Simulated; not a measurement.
The calculation used DFT PBE, scalar-relativistic, plane waves, PAW. Settings: cutoff 420 eV, Γ-centred meshes spaced at most about 0.3 Å⁻¹, and about 0.25 Å⁻¹ or finer for metals (2π included), Gaussian smearing. No spin polarisation.

Temperature and zero-point effects are left out.

Two forms of Zr₂AlN₃ were relaxed alike.

A.

```yaml
crystal:
  lattice:
    - [3.40179, 0.00000, 0.00000]
    - [-1.70090, 2.94604, 0.00000]
    - [0.00000, 0.00000, 16.65117]
  atoms:
    - { symbol: Zr, position: [0.33333, 0.66667, 0.00374] }
    - { symbol: Zr, position: [0.33333, 0.66667, 0.33000] }
    - { symbol: Zr, position: [0.66667, 0.33333, 0.50374] }
    - { symbol: Zr, position: [0.66667, 0.33333, 0.83000] }
    - { symbol: Al, position: [0.33333, 0.66667, 0.66648] }
    - { symbol: Al, position: [0.66667, 0.33333, 0.16648] }
    - { symbol: N, position: [0.33333, 0.66667, 0.13837] }
    - { symbol: N, position: [0.33333, 0.66667, 0.46083] }
    - { symbol: N, position: [0.33333, 0.66667, 0.78058] }
    - { symbol: N, position: [0.66667, 0.33333, 0.28058] }
    - { symbol: N, position: [0.66667, 0.33333, 0.63837] }
    - { symbol: N, position: [0.66667, 0.33333, 0.96083] }
```

B.

```yaml
crystal:
  lattice:
    - [3.09361, 0.00000, 0.00000]
    - [-1.54681, 2.67915, 0.00000]
    - [0.00000, 0.00000, 16.23086]
  atoms:
    - { symbol: Zr, position: [0.33333, 0.66667, 0.08383] }
    - { symbol: Zr, position: [0.33333, 0.66667, 0.41617] }
    - { symbol: Zr, position: [0.66667, 0.33333, 0.58383] }
    - { symbol: Zr, position: [0.66667, 0.33333, 0.91617] }
    - { symbol: Al, position: [0.33333, 0.66667, 0.75000] }
    - { symbol: Al, position: [0.66667, 0.33333, 0.25000] }
    - { symbol: N, position: [0.00000, 0.00000, 0.00000] }
    - { symbol: N, position: [0.00000, 0.00000, 0.32649] }
    - { symbol: N, position: [0.00000, 0.00000, 0.67351] }
    - { symbol: N, position: [0.00000, 0.00000, 0.17351] }
    - { symbol: N, position: [0.00000, 0.00000, 0.50000] }
    - { symbol: N, position: [0.00000, 0.00000, 0.82649] }
```

Problem. Which would you expect to be lower, and how large is the difference?

Solution. B is lower, by 69 meV/atom. A has Zr and Al ordered on wurtzite sites, space group P6_3mc (No. 186), 13.9 Å³/atom and no gap on its mesh; B has space group P6_3/mmc (No. 194), 11.2 Å³/atom and no gap. Counting N atoms around Al and Zr (those within 1.25 times the shortest such distance or 1.15 times the sum of covalent radii, 1.27 where that leaves under three), A has Zr 4, Al 4 and B has Zr 6, Al 6. The denser one is the lower, and pressure would at first widen the difference. Both come from invented guesses. The lowest form computed isn't among them: it has Zr and Al ordered on rock salt sites, space group P-3m1 (No. 164), 11.0 Å³/atom and lies 175 meV/atom below the best shown.

Cells relaxed within their symmetry can be saddle points. Some types were kept out of the candidates beforehand, so the set may lack a known form.
